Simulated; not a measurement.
**Density of states of ZrSi**

```cif
data_structure
_symmetry_space_group_name_H-M 'P 1'
_symmetry_Int_Tables_number 1
_cell_length_a 4.3037
_cell_length_b 4.3037
_cell_length_c 4.3037
_cell_angle_alpha 60.000
_cell_angle_beta 60.000
_cell_angle_gamma 60.000
_cell_volume 56.37
loop_
_atom_site_label
_atom_site_type_symbol
_atom_site_fract_x
_atom_site_fract_y
_atom_site_fract_z
_atom_site_occupancy
Zr1 Zr 0.00000 0.00000 0.00000 1
Si1 Si 0.25000 0.25000 0.25000 1
```

The runs use the primitive cell with vectors (0.000, 3.043, 3.043), (3.043, 0.000, 3.043), (3.043, 3.043, 0.000) Å, to which the k mesh refers.

The cell was built from the zincblende type and relaxed in the same program, and has space group F-43m; it needn't be a known or the stable phase.

The calculation used DFT, PBE, all-electron LAPW, scalar-relativistic.

The runs use a Γ-centred 10×10×10 k mesh, Fermi–Dirac smearing of 0.03 eV, basis error target 0.25 meV/atom, no spin polarisation.

**Question.** Where is the centre of the filled Zr 4d states between -14 eV and the top of the filled states?

**Answer.** -1.78 eV from the valence-band top.

**Question.** Tabulate the density of states.

**Answer.** States per eV and cell, averaged over 0.4 eV, from -7.8 to 2.0 eV, with energies (bin centres) from the valence-band top; empty bins are left out. The partial columns, the largest 3 alone, are projections on Löwdin-orthogonalised atomic shells (those that the program's projection atoms carry: the occupied ones and, for some elements, an empty d or f shell; other empty shells have no column), summed over atoms of an element. Weights on diffuse s and p shells depend on that basis and aren't pure angular character.
```
E (eV)  total  Zr 4d  Si 3p  Si 3s
  -7.7   0.06   0.00   0.00   0.03
  -7.3   0.40   0.01   0.01   0.21
  -6.9   0.83   0.07   0.02   0.50
  -6.5   2.14   0.33   0.03   1.46
  -6.1   1.57   0.31   0.01   1.16
  -2.5   0.90   0.33   0.46   0.01
  -2.1   3.75   1.12   2.16   0.07
  -1.7   0.44   0.20   0.21   0.01
  -1.3   3.75   1.79   1.76   0.01
  -0.9   3.32   1.68   1.55   0.00
  -0.5   2.02   0.82   1.14   0.00
  -0.1   0.87   0.27   0.55   0.00
   0.3   1.29   1.00   0.14   0.04
   0.7   1.57   1.31   0.14   0.01
   1.1   1.76   1.59   0.08   0.01
   1.5   3.63   3.30   0.14   0.01
   1.9   2.74   2.31   0.14   0.03
```

The run behind this (2 atoms in its input) took 42 s (wall time) on one thread of Arm Neoverse V1. Launch command: `dft run input.yaml --threads 1 --pin off --max-ram 2048MiB --backend cpu --events-out ev --progress --plain --runs-dir out`. The host was shared, and the program was a development build.
